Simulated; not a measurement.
Molecular dynamics on a 2×2×1 supercell (16 atoms) of LuAlP2 (ordering on rocksalt), relaxed with r2SCAN. Forces come from r2SCAN: a Nosé-Hoover thermostat at fixed volume, 800 K, steps of 1 fs. Spin polarisation is off, nuclei are classical, and the run is far too short for thermal averages. The structure comes from a prototype and may be hypothetical.

```yaml
crystal:
  lattice:
    - [7.5102268406, 0.0, 0.0]
    - [0.0, 7.5102268406, 0.0]
    - [0.0, 0.0, 5.4322893203]
  atoms:
    - { symbol: Al, position: [0.0, 0.0, 0.0] }
    - { symbol: P, position: [0.0, 0.0, 0.5] }
    - { symbol: Lu, position: [0.25, 0.25, 0.5] }
    - { symbol: P, position: [0.25, 0.25, 0.0] }
    - { symbol: Al, position: [0.0, 0.5, 0.0] }
    - { symbol: P, position: [0.0, 0.5, 0.5] }
    - { symbol: Lu, position: [0.25, 0.75, 0.5] }
    - { symbol: P, position: [0.25, 0.75, 0.0] }
    - { symbol: Al, position: [0.5, 0.0, 0.0] }
    - { symbol: P, position: [0.5, 0.0, 0.5] }
    - { symbol: Lu, position: [0.75, 0.25, 0.5] }
    - { symbol: P, position: [0.75, 0.25, 0.0] }
    - { symbol: Al, position: [0.5, 0.5, 0.0] }
    - { symbol: P, position: [0.5, 0.5, 0.5] }
    - { symbol: Lu, position: [0.75, 0.75, 0.5] }
    - { symbol: P, position: [0.75, 0.75, 0.0] }
kpoints:
  mp_grid: { grid: [2, 2, 2] }
hamiltonian:
  xc: r2scan
scf:
  occupations: { method: fermi_dirac, width: 0.069 }
md:
  ensemble: nvt_nose_hoover
  temperature: 800
  timestep: 1.0
  n_steps: 20
  initial_velocities: maxwell_boltzmann
  seed: 2477
```

Command: `dft run input.yaml --threads 4 --pin off --max-ram 3686MiB --backend cpu --events-out ev --progress --plain --runs-dir out`. It took 76 s on 4 threads of Intel(R) Xeon(R) 6975P-C (Granite Rapids), with other jobs on the host; peak host memory 1.8 GiB.

| step | t (fs) | T (K) | free energy F from step 0 (meV/atom) | kinetic energy (meV/atom) | largest force (eV/Å) |
| --- | --- | --- | --- | --- | --- |
| 0 | 0 | 800 | 0.0 | 96.9 | 0.00 |
| 1 | 1 | 799 | 0.1 | 96.8 | 0.11 |
| 2 | 2 | 796 | 0.4 | 96.5 | 0.22 |
| 3 | 3 | 792 | 1.0 | 96.0 | 0.32 |
| 4 | 4 | 786 | 1.7 | 95.2 | 0.43 |
| 5 | 5 | 778 | 2.7 | 94.2 | 0.53 |
| 6 | 6 | 768 | 3.9 | 93.1 | 0.63 |
| 7 | 7 | 757 | 5.2 | 91.8 | 0.73 |
| 8 | 8 | 745 | 6.7 | 90.3 | 0.82 |
| 9 | 9 | 731 | 8.4 | 88.6 | 0.91 |
| 10 | 10 | 716 | 10.2 | 86.8 | 1.00 |
| 11 | 11 | 700 | 12.1 | 84.9 | 1.08 |
| 12 | 12 | 683 | 14.2 | 82.8 | 1.16 |
| 13 | 13 | 666 | 16.3 | 80.7 | 1.23 |
| 14 | 14 | 648 | 18.5 | 78.5 | 1.30 |
| 15 | 15 | 630 | 20.7 | 76.3 | 1.36 |
| 16 | 16 | 611 | 23.0 | 74.1 | 1.42 |
| 17 | 17 | 593 | 25.3 | 71.8 | 1.47 |
| 18 | 18 | 574 | 27.5 | 69.6 | 1.51 |
| 19 | 19 | 556 | 29.7 | 67.4 | 1.55 |
| 20 | 20 | 539 | 31.9 | 65.3 | 1.58 |

The temperature goes from 800 K to 539 K in 20 fs. The thermostat hasn't had time to restore it. The atoms start on their lattice sites with kinetic energy alone, so much of it first passes into potential energy. By the last step the atoms have moved 0.12 Å in the root mean square, the drift of the whole cell taken out, 0.22 Å at most.

Positions (Å) and forces (eV/Å) at step 20:
```
Al   0.193  -0.082   0.002    -0.764   0.454   0.066
P    0.035   0.121   2.652    -0.261  -1.558  -0.085
Lu   1.860   1.885   2.735     0.837  -0.206  -0.709
P    1.790   1.846  -0.088     0.106   0.616   0.876
Al  -0.002   3.943   0.102    -0.021  -0.283  -0.014
P    0.005   3.748   2.615     0.422   0.539  -0.068
Lu   1.853   5.571   2.713     0.372   0.767  -0.050
P    1.863   5.742  -0.019     0.151  -0.718   0.004
Al   3.795  -0.049   0.000     0.107   0.369   0.043
P    3.812  -0.010   2.649    -0.333   0.167   0.079
Lu   5.672   1.967   2.783    -0.404  -1.389   0.228
P    5.544   1.794   0.071    -0.282   0.367  -0.368
Al   3.695   3.635  -0.053     0.400  -0.270   0.029
P    3.823   3.714   2.653    -1.051   0.622   0.010
Lu   5.622   5.583   2.685     0.273   0.950   0.246
P    5.585   5.710  -0.004     0.448  -0.428  -0.286
```
